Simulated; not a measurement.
Computed with an electronic-structure code (plane waves, PAW, 420 eV cutoff): PBEsol, scalar-relativistic, no spin polarisation, 8×8×8 k-mesh, Gaussian smearing of 0.05 eV; PAW files: the program's generated set soft_2.

The calculation on XO3, where X is one element, gave:

| Quantity | Value |
| --- | --- |
| Space group | Pm-3m (No. 221) |
| Conventional cell | a = 3.571 Å, b = 3.571 Å, c = 3.571 Å, α = 90.00°, β = 90.00°, γ = 90.00° |
| Volume | 11.39 Å³/atom |
| Band gap | zero (metallic) |
| Density of states at the Fermi level | 0.62 states/(eV·atom) |
| Formation energy from the elements (0 K, uncorrected) | -1.32 eV/atom |
| Bulk modulus (Birch–Murnaghan) | 213 GPa |
| Pressure derivative B0′ | 4.2 |

Sites: X on 1a, O on 3d.

Problem. Which element is X?
A. Cr
B. Fe
C. V
D. Mn

Solution. A. X is Cr, so the compound is CrO3.

The start was a prototype's sites filled with these elements. The Crystallography Open Database lists the compound in space group Ama2, so this is a trial structure. The ideal cubic cell shuts out tilts of the octahedra, which such structures often take.

Spin polarisation wasn't allowed in this run, so with an open shell this may not be the ground state. Compounds of this kind are often insulators, so the metal found may come from the functional, which lacks a U or exact exchange, or from the structure.

Time and hardware: 5 of the runs behind this (PBEsol single point; inputs of 4 atoms) needed 0.54 to 2.1 s of wall time each (median 0.65 s), on 4 threads (processor not recorded). Launch command: `dft run input.yaml --threads 4 --pin off --max-ram 4096MiB --backend cpu --events-out ev --progress --plain --runs-dir out`. The program was a development build.
